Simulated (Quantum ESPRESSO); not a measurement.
# HfGe (Pm-3m) in Quantum ESPRESSO: further runs, part 4 of 4

Quantum ESPRESSO 7.5. Earlier steps stand in the parts before.

## (6) Phonons, PBE+D2

File pw.in:

```
&CONTROL
  calculation = 'scf'
  prefix = 'pwscf'
  outdir = './tmp'
  pseudo_dir = './pseudo'
  tprnfor = .true.
  tstress = .true.
  disk_io = 'low'
/
&SYSTEM
  ibrav = 0
  nat = 2
  ntyp = 2
  ecutwfc = 45
  ecutrho = 360
  nbnd = 20
  occupations = 'smearing'
  smearing = 'mv'
  degauss = 0.01469973
  vdw_corr = 'grimme-d2'
/
&ELECTRONS
  conv_thr = 4d-10
  electron_maxstep = 120
  mixing_beta = 0.5
/
ATOMIC_SPECIES
Hf   178.4900 hf_pbe_v1.uspp.F.UPF
Ge    72.6300 ge_pbe_v1.4.uspp.F.UPF
CELL_PARAMETERS angstrom
   3.5957693100    0.0000000000    0.0000000000
   0.0000000000    3.5957693100    0.0000000000
   0.0000000000    0.0000000000    3.5957693100
ATOMIC_POSITIONS angstrom
Hf     0.0000000000    0.0000000000    0.0000000000
Ge     1.7978846550    1.7978846550    1.7978846550
K_POINTS automatic
7 7 7 0 0 0
```

File relax.in:

```
&CONTROL
  calculation = 'vc-relax'
  prefix = 'pwscf'
  outdir = './tmp'
  pseudo_dir = './pseudo'
  tprnfor = .true.
  tstress = .true.
  disk_io = 'low'
  nstep = 40
  forc_conv_thr = 0.0001
  etot_conv_thr = 1d-06
/
&SYSTEM
  ibrav = 0
  nat = 2
  ntyp = 2
  ecutwfc = 45
  ecutrho = 360
  nbnd = 20
  occupations = 'smearing'
  smearing = 'mv'
  degauss = 0.01469973
  vdw_corr = 'grimme-d2'
/
&ELECTRONS
  conv_thr = 4d-10
  electron_maxstep = 120
  mixing_beta = 0.5
/
&IONS
  ion_dynamics = 'bfgs'
/
&CELL
  cell_dynamics = 'bfgs'
  press = 0
  press_conv_thr = 0.2
/
ATOMIC_SPECIES
Hf   178.4900 hf_pbe_v1.uspp.F.UPF
Ge    72.6300 ge_pbe_v1.4.uspp.F.UPF
CELL_PARAMETERS angstrom
   3.5957693100    0.0000000000    0.0000000000
   0.0000000000    3.5957693100    0.0000000000
   0.0000000000    0.0000000000    3.5957693100
ATOMIC_POSITIONS angstrom
Hf     0.0000000000    0.0000000000    0.0000000000
Ge     1.7978846550    1.7978846550    1.7978846550
K_POINTS automatic
7 7 7 0 0 0
```

File scf2.in:

```
&CONTROL
  calculation = 'scf'
  prefix = 'pwscf'
  outdir = './tmp'
  pseudo_dir = './pseudo'
  tprnfor = .true.
  tstress = .true.
  disk_io = 'low'
/
&SYSTEM
  ibrav = 0
  nat = 2
  ntyp = 2
  ecutwfc = 45
  ecutrho = 360
  nbnd = 20
  occupations = 'smearing'
  smearing = 'mv'
  degauss = 0.01469973
  vdw_corr = 'grimme-d2'
/
&ELECTRONS
  conv_thr = 1d-13
  electron_maxstep = 120
  mixing_beta = 0.5
  startingpot = 'file'
  startingwfc = 'file'
/
ATOMIC_SPECIES
Hf   178.4900 hf_pbe_v1.uspp.F.UPF
Ge    72.6300 ge_pbe_v1.4.uspp.F.UPF
CELL_PARAMETERS angstrom
   3.3170073231    0.0000000000    0.0000000000
   0.0000000000    3.3170073231    0.0000000000
   0.0000000000    0.0000000000    3.3170073231
ATOMIC_POSITIONS angstrom
Hf     0.0000000000    0.0000000000    0.0000000000
Ge     1.6585036616    1.6585036616    1.6585036616
K_POINTS automatic
7 7 7 0 0 0
```

File ph.in:

```
phonons of HfGe
&INPUTPH
  prefix = 'pwscf'
  outdir = './tmp'
  tr2_ph = 1d-16
  fildyn = 'dyn'
  niter_ph = 60
  alpha_mix(1) = 0.4
/
0.0000000000 0.0000000000 0.0000000000
```

File dynmat.in:

```
&INPUT
  fildyn = 'dyn'
  asr = 'crystal'
  filout = 'dynmat.disp'
  fileig = 'dynmat.eig'
/
```

Potentials or basis: GBRV 1.5 PBE.

The run is started by

```console
$ OMP_NUM_THREADS=1 pw.x -in pw.in > pw.out
$ OMP_NUM_THREADS=1 pw.x -in relax.in > relax.out
$ OMP_NUM_THREADS=1 pw.x -in scf2.in > scf2.out
$ OMP_NUM_THREADS=1 ph.x -in ph.in > ph.out
$ OMP_NUM_THREADS=1 dynmat.x -in dynmat.in > dynmat.out
```

pw.out:

```text
This program is part of the open-source Quantum ESPRESSO suite
     for quantum simulation of materials; please cite
[... 9 lines left out ...]
     --------------------
     sticks:   dense  smooth     PW     G-vecs:    dense   smooth      PW
     Sum        1321     665    193                36257    12893    2103

     Using Slab Decomposition

     bravais-lattice index     =            0
     lattice parameter (alat)  =       6.7950  a.u.
     unit-cell volume          =     313.7416 (a.u.)^3
     number of atoms/cell      =            2
     number of atomic types    =            2
     number of electrons       =        26.00
     number of Kohn-Sham states=           20
     kinetic-energy cutoff     =      45.0000  Ry
     charge density cutoff     =     360.0000  Ry
     scf convergence threshold =      4.0E-10
     mixing beta               =       0.5000
     number of iterations used =            8  plain     mixing
     Exchange-correlation=  SLA  PW   PBX  PBC
                           (   1   4   3   4   0   0   0)

     celldm(1)=   6.795019  celldm(2)=   0.000000  celldm(3)=   0.000000
     celldm(4)=   0.000000  celldm(5)=   0.000000  celldm(6)=   0.000000

     crystal axes: (cart. coord. in units of alat)
               a(1) = (   1.000000   0.000000   0.000000 )
               a(2) = (   0.000000   1.000000   0.000000 )
               a(3) = (   0.000000   0.000000   1.000000 )

     reciprocal axes: (cart. coord. in units 2 pi/alat)
               b(1) = (  1.000000  0.000000  0.000000 )
               b(2) = (  0.000000  1.000000  0.000000 )
               b(3) = (  0.000000  0.000000  1.000000 )

     PseudoPot. # 1 for Hf read from file:
     hf_pbe_v1.uspp.F.UPF
     Pseudo is Ultrasoft + core correction, Zval = 12.0
     Generated by new atomic code, or converted to UPF format
     Using radial grid of  921 points,  8 beta functions with:
                l(1) =   0
                l(2) =   0
                l(3) =   0
                l(4) =   1
                l(5) =   1
                l(6) =   2
                l(7) =   2
                l(8) =   3
     Q(r) pseudized with  6 coefficients,  rinner =    1.200   1.200   1.200
                                                       1.200   1.200   1.200
                                                       1.200

     PseudoPot. # 2 for Ge read from file:
     ge_pbe_v1.4.uspp.F.UPF
     Pseudo is Ultrasoft + core correction, Zval = 14.0
     Generated by new atomic code, or converted to UPF format
     Using radial grid of  873 points,  6 beta functions with:
                l(1) =   0
                l(2) =   0
                l(3) =   1
                l(4) =   1
                l(5) =   2
                l(6) =   2
     Q(r) pseudized with  8 coefficients,  rinner =    1.400   1.400   1.400
                                                       1.400   1.400

     atomic species   valence    mass     pseudopotential
     Hf               12.00   178.49000     Hf( 1.00)
     Ge               14.00    72.63000     Ge( 1.00)

     48 Sym. Ops., with inversion, found

   Cartesian axes

     site n.     atom                  positions (alat units)
         1        Hf     tau(   1) = (   0.0000000   0.0000000   0.0000000  )
         2        Ge     tau(   2) = (   0.5000000   0.5000000   0.5000000  )

     -------------------------------------------------
     Parameters for Dispersion (Grimme-D2) Correction:
     -------------------------------------------------
       atom      VdW radius       C_6

        Hf         3.378       3646.454
        Ge         3.264        593.221

     number of k points=    20  Marzari-Vanderbilt smearing, width (Ry)=  0.0147
                       cart. coord. in units 2pi/alat
        k(    1) = (   0.0000000   0.0000000   0.0000000), wk =   0.0058309
        k(    2) = (   0.0000000   0.0000000   0.1428571), wk =   0.0349854
        k(    3) = (   0.0000000   0.0000000   0.2857143), wk =   0.0349854
        k(    4) = (   0.0000000   0.0000000   0.4285714), wk =   0.0349854
        k(    5) = (   0.0000000   0.1428571   0.1428571), wk =   0.0699708
        k(    6) = (   0.0000000   0.1428571   0.2857143), wk =   0.1399417
[... 12 lines left out ...]
        k(   19) = (   0.2857143   0.4285714   0.4285714), wk =   0.1399417
        k(   20) = (   0.4285714   0.4285714   0.4285714), wk =   0.0466472

     Dense  grid:    36257 G-vectors     FFT dimensions: (  45,  45,  45)

     Smooth grid:    12893 G-vectors     FFT dimensions: (  30,  30,  30)

     Check: negative core charge=   -0.000002

     Initial potential from superposition of free atoms

     starting charge      23.9991, renormalised to      26.0000

     negative rho (up, down):  1.166E-01 0.000E+00
     Starting wfcs are   22 randomized atomic wfcs

     Self-consistent Calculation

     iteration #  1     ecut=    45.00 Ry     beta= 0.50
     Davidson diagonalization with overlap
     ethr =  1.00E-02,  avg # of iterations =  3.2

     negative rho (up, down):  1.111E-01 0.000E+00
[... 76 lines left out ...]
     iteration # 10     ecut=    45.00 Ry     beta= 0.50
     Davidson diagonalization with overlap
     ethr =  3.75E-11,  avg # of iterations =  2.0

     negative rho (up, down):  1.129E-01 0.000E+00

     End of self-consistent calculation

          k = 0.0000 0.0000 0.0000 (  1575 PWs)   bands (ev):

   -51.5986 -20.1034 -20.1034 -20.1034 -12.8999 -12.8999 -12.8943 -12.8943
   -12.8943   0.9485  10.2022  10.2022  12.6871  12.6871  12.6871  14.0114
    14.0270  14.0270  14.0270  21.2579
[... 111 lines left out ...]
   -51.5894 -20.1898 -20.1894 -20.1894 -12.9010 -12.9001 -12.9001 -12.8755
   -12.8755   4.7296   7.9396   7.9396   8.4628  12.9913  13.5519  13.5519
    16.0065  16.0065  17.1935  18.1502

     the Fermi energy is    11.2591 ev

!    total energy              =    -372.74785434 Ry
     estimated scf accuracy    <          5.4E-11 Ry
     smearing contrib. (-TS)   =      -0.00031087 Ry
     internal energy E=F+TS    =    -372.74754347 Ry

     The total energy is F=E-TS. E is the sum of the following terms:
     one-electron contribution =    -148.49879262 Ry
     hartree contribution      =      91.29557653 Ry
     xc contribution           =    -133.79052806 Ry
     ewald contribution        =    -181.62297884 Ry
     Dispersion Correction     =      -0.13082048 Ry

     convergence has been achieved in  10 iterations

     negative rho (up, down):  1.129E-01 0.000E+00

     Forces acting on atoms (cartesian axes, Ry/au):

     atom    1 type  1   force =     0.00000000    0.00000000    0.00000000
     atom    2 type  2   force =     0.00000000    0.00000000    0.00000000

     Total force =     0.000000     Total SCF correction =     0.000000

     Computing stress (Cartesian axis) and pressure

     negative rho (up, down):  1.129E-01 0.000E+00
          total   stress  (Ry/bohr**3)                   (kbar)     P=     -158.30
  -0.00107607   0.00000000   0.00000000         -158.30        0.00        0.00
   0.00000000  -0.00107607   0.00000000            0.00     -158.30        0.00
   0.00000000   0.00000000  -0.00107607            0.00        0.00     -158.30

=------------------------------------------------------------------------------=
   JOB DONE.
=------------------------------------------------------------------------------=
```

Wall time 4.2 min (1 thread of Arm Neoverse V2, shared host); peak memory 0.3 GiB.

What came out:

* Free energy: -5072.0615 eV
* Relaxed volume: 18.25 Å³/atom
* Relaxed cell: a = 3.317 Å, b = 3.317 Å, c = 3.317 Å, α = 90.00°, β = 90.00°, γ = 90.00°
* Space group after relaxing (to 0.05 Å): Pm-3m (No. 221)
* Pressure after relaxing: -0.2 GPa
* Band gap on the k mesh: none (metal or under the smearing width)
* Highest phonon frequency at Γ: 145 cm⁻¹

The path:
```
step  energy change (eV)  largest force (eV/Å)  pressure (GPa)  volume (Å³)
   1              0.0000                0.0000          -15.83        46.49
   2             -0.3173                0.0000          -11.76        42.84
   3             -0.5650                0.0000           -2.99        37.73
   4             -0.5763                0.0000            0.63        36.26
   5             -0.5768                0.0000           -0.03        36.51
   6             -0.5768                0.0000            0.00        36.50
```

Final structure:
```
Hf Ge
1.0
     3.31701    0.00000    0.00000
     0.00000    3.31701    0.00000
     0.00000    0.00000    3.31701
Hf Ge
1 1
Direct
  0.00000 0.00000 0.00000
  0.50000 0.50000 0.50000
```

Levels at points of the mesh, in eV from the Fermi level:
```csv
k point,band 10,band 11,band 12,band 13,band 14,band 15,band 16,band 17
"(0.00, 0.00, 0.00)",-11.70,-1.57,-1.57,1.93,1.93,1.93,3.73,3.73
```

Phonon frequencies in cm⁻¹ (negative: imaginary):
```csv
q point,frequencies
"(0.000, 0.000, 0.000)",5 5 5 145 145 145
```

Optical modes at Γ, degenerate ones joined:
| cm⁻¹ | components | symmetry | active in |
| --- | --- | --- | --- |
| 145 | 3 | T1u | IR |

Caveat: the mesh is thin for the phonons of a metal; the volume moved by over 15 % at a fixed basis, so the end points are rough; pairwise dispersion overbinds metals, which lowers pressure and volume.

## (7) Summary

```tsv
task	level	potentials or basis	cell	k mesh	smearing	k mesh for the Wannier functions	projections	iterations	gap on the mesh (eV)	pressure (GPa)
Wannier functions	PBEsol	GBRV 1.5 PBEsol	as given	6 × 6 × 6	fermi-dirac 0.05 eV	4 × 4 × 4	Hf spd, Ge sp	-	none	-19.3
Wannier functions	PBEsol	GBRV 1.5 PBEsol	as given	6 × 6 × 6	fermi-dirac 0.05 eV	4 × 4 × 4	Hf spd, Ge sp	0	none	-19.3
Wannier functions	PBEsol	GBRV 1.5 PBEsol	as given	6 × 6 × 6	fermi-dirac 0.05 eV	4 × 4 × 4	-	-	none	-19.3
phonons	PBE	GBRV 1.5 PBE	relaxed	7 × 7 × 7	cold 0.2 eV	-	-	-	none	-0.2
phonons	PBE+D2	GBRV 1.5 PBE	relaxed	7 × 7 × 7	cold 0.2 eV	-	-	-	none	-0.2
```

Alike in all rows: no spin polarisation; cutoff (eV) 612.

Caveats: spin-orbit coupling is left out, which moves the levels of the heavy elements (some runs); the mesh is thin for the phonons of a metal (some runs); the volume moved by over 15 % at a fixed basis, so the end points are rough (some runs); the Wannier minimisation didn't converge (some runs); pairwise dispersion overbinds metals, which lowers pressure and volume (some runs).

Absolute energies hang on the potentials; compare differences alone.
